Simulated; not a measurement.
## Na₃P₂: from a trial structure to a relaxed crystal

The calculation used an electronic-structure code, DFT PBE, scalar-relativistic, plane waves, PAW. Cutoff 420 eV, Γ-centred k mesh, Gaussian smearing, no spin polarisation in the final step.

Na₃P₂ was placed on the sites of a reported Ga3Ni2 cell (P-3m1, No. 164), with P in place of Ni, Na in place of Ga, at a guessed volume.

```
Na P
1.0
     4.45997    0.00000    0.00000
    -2.22999    3.86245    0.00000
     0.00000    0.00000    5.38500
Na P
3 2
Direct
  0.00000 0.00000 0.00000
  0.33333 0.66667 0.62500
  0.66667 0.33333 0.37500
  0.33333 0.66667 0.13800
  0.66667 0.33333 0.86200
```

Cell and atoms relax at zero pressure; the relaxation can't lower the symmetry of the start. After a coarse first stage the cell is made exact in the group found at 0.06 Å.

Formation energies are uncorrected and refer to the elements' standard structures at the same level.

Q: Which crystal results?

A: It keeps P-3m1 (No. 164). Conventional cell: a = 4.973 Å, c = 5.692 Å. Na on Wyckoff site a (1 atom of the primitive cell) has 6 P at 2.92 Å and 6 Na at 3.60 Å; Na on Wyckoff site d (2 atoms of the primitive cell) is coordinated by 1 P at 2.69 Å and 1 P at 3.00 Å (next Na at 3.17 Å); P has 1 Na at 2.69 Å, 4 Na at 2.92–3.00 Å, 3 P at 3.05 Å and 3 Na at 3.32 Å.

```xyz
5
Lattice="4.9725 0.0000 0.0000 -2.4863 4.3063 0.0000 0.0000 0.0000 5.6916" Properties=species:S:1:pos:R:3 pbc="T T T"
Na    0.0000    0.0000    0.0000
Na    0.0000    2.8709    3.5179
Na    2.4863    1.4354    2.1737
P     0.0000    2.8709    0.5155
P     2.4863    1.4354    5.1761
```

Q: What are its volume, energy, density and gap?

A: The volume per atom is 24.38 Å³ and the density is 1.78 g/cm³. The energy over the elements is 0.04 eV/atom and the gap on the 12×12×8 mesh is 0 eV (a metal).

The final run used a 12×12×8 mesh on its 5-atom cell and 0.10 eV smearing. For metals, differences of a few meV/atom aren't resolved. Symmetry constrained the relaxation, so the result can be a saddle point. The steps took about 90 core-seconds in all.

Cost: 3 runs of about 1.5 core-minutes in all, on Arm Neoverse V2 (shared hosts).